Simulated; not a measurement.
A free-standing 1T monolayer of TiS2, relaxed with r2SCAN in a PAW code. In-plane lattice: a = 3.425 Å, b = 3.425 Å, γ = 120.0°; thickness between the outer nuclei 2.80 Å. Ti is surrounded by 6 S at 2.42 Å; S is surrounded by 3 Ti at 2.42 Å.

The axes x, y and z are those of this cell:
```yaml
crystal:
  lattice:
    - [3.42550, 0.00000, 0.00000]
    - [-1.71275, 2.96657, 0.00000]
    - [0.00000, 0.00000, 30.11318]
  atoms:
    - { symbol: Ti, position: [0.00000, 0.00000, 0.29887] }
    - { symbol: S, position: [0.33333, 0.66667, 0.34540] }
    - { symbol: S, position: [0.66667, 0.33333, 0.25234] }
```
Two periodic directions, a and b.

Unstrained: The r2SCAN gap is indirect, 0.349 eV (Γ to M), below the direct gap of 0.646 eV at Γ. The HSE06 gap is indirect, 0.840 eV (Γ to M), below the direct gap of 1.202 eV at Γ. Meshes: r2SCAN 12×12×1, HSE06 6×6×1. Strains are changes of length per length. After each strain the atoms were relaxed again with r2SCAN within the symmetry that the strain leaves, so tilts or polar shifts that break it weren't tested; points keep the names that they have in the unstrained zone. Values at 0 K without nuclear motion; spin polarisation is off, and the phase may be a hypothetical one.

Problem. Estimate what in-plane biaxial +1.0 % does to the gap.

Solution. r2SCAN: the gap goes from 0.349 to 0.461 eV (+0.112 eV); with r2SCAN the top three valence levels at Γ, grouped 2+1 from the top over 1353 meV, become 2+1 over 1196 meV. HSE06: the gap goes from 0.840 to 0.970 eV (+0.130 eV). The r2SCAN energy rises by 2.2 meV an atom.

Problem. Apply in-plane biaxial -3.0 %. How far does the gap move, against the unstrained cell?

Solution. r2SCAN: gap 0.35 before, none (overlap 0.03) after (eV); it has closed. HSE06: the gap goes from 0.840 to 0.391 eV (-0.449 eV). The r2SCAN energy rises by 20.7 meV an atom.

Problem. Apply in-plane biaxial -1.0 %. How far does the gap move, against the unstrained cell?

Solution. r2SCAN: the gap goes from 0.349 to 0.230 eV (-0.119 eV). HSE06: the gap goes from 0.840 to 0.702 eV (-0.138 eV). The r2SCAN energy rises by 2.2 meV an atom.

Problem. Estimate what in-plane biaxial -2.0 % does to the gap.

Solution. r2SCAN: the gap goes from 0.349 to 0.102 eV (-0.247 eV); so small a gap is at the limit of these settings. HSE06: the gap goes from 0.840 to 0.554 eV (-0.286 eV). The r2SCAN energy rises by 9.2 meV an atom.

Problem. Estimate what in-plane biaxial +3.0 % does to the gap.

Solution. r2SCAN: the gap goes from 0.349 to 0.663 eV (+0.314 eV); with r2SCAN the top three valence levels at Γ, grouped 2+1 from the top over 1353 meV, become 2+1 over 911 meV. HSE06: the gap goes from 0.840 to 1.204 eV (+0.364 eV). The r2SCAN energy rises by 18.8 meV an atom.

Problem. Apply in-plane biaxial -4.0 %. How far does the gap move, against the unstrained cell?

Solution. r2SCAN: gap 0.35 before, none (overlap 0.17) after (eV); it has closed. HSE06: the gap goes from 0.840 to 0.223 eV (-0.617 eV). The r2SCAN energy rises by 36.8 meV an atom.

Problem. Estimate what in-plane biaxial +2.0 % does to the gap.

Solution. r2SCAN: the gap goes from 0.349 to 0.566 eV (+0.217 eV); with r2SCAN the top three valence levels at Γ, grouped 2+1 from the top over 1353 meV, become 2+1 over 1049 meV. HSE06: the gap goes from 0.840 to 1.092 eV (+0.252 eV). The r2SCAN energy rises by 8.6 meV an atom.

Problem. Apply in-plane biaxial +4.0 %. How far does the gap move, against the unstrained cell?

Solution. r2SCAN: the gap goes from 0.349 to 0.754 eV (+0.405 eV); with r2SCAN the top three valence levels at Γ, grouped 2+1 from the top over 1353 meV, become 2+1 over 781 meV. HSE06: the gap goes from 0.840 to 1.310 eV (+0.470 eV). The r2SCAN energy rises by 32.7 meV an atom.

Where bands overlap the cell is a metal at that level, and these k meshes limit energies, forces and stress. Overlaps of a few tenths of an eV in semilocal functionals can be an artefact that a hybrid or GW lifts.

The meshes of the hybrids are coarse, so their gaps aren't converged to the digits shown.

For some runs the program warns that the potential is rough where the density is thin, which bears on empty states near the vacuum.

The splittings at Γ are without spin-orbit coupling, which regroups them where it is of like size.

Wall-clock times with 3 atoms in the input: r2SCAN single point (9 runs), 7.8 to 9.6 s each on 2 threads; HSE06 single point (9 runs), 19 to 27 s each on one NVIDIA H100 GPU, with 2 threads. They ran on 2 threads of AMD EPYC 7R13 (Zen 3), plus one NVIDIA H100 GPU for 9 of the runs. Each time covers all that its run computed. The hosts were shared, and the program was a development build.
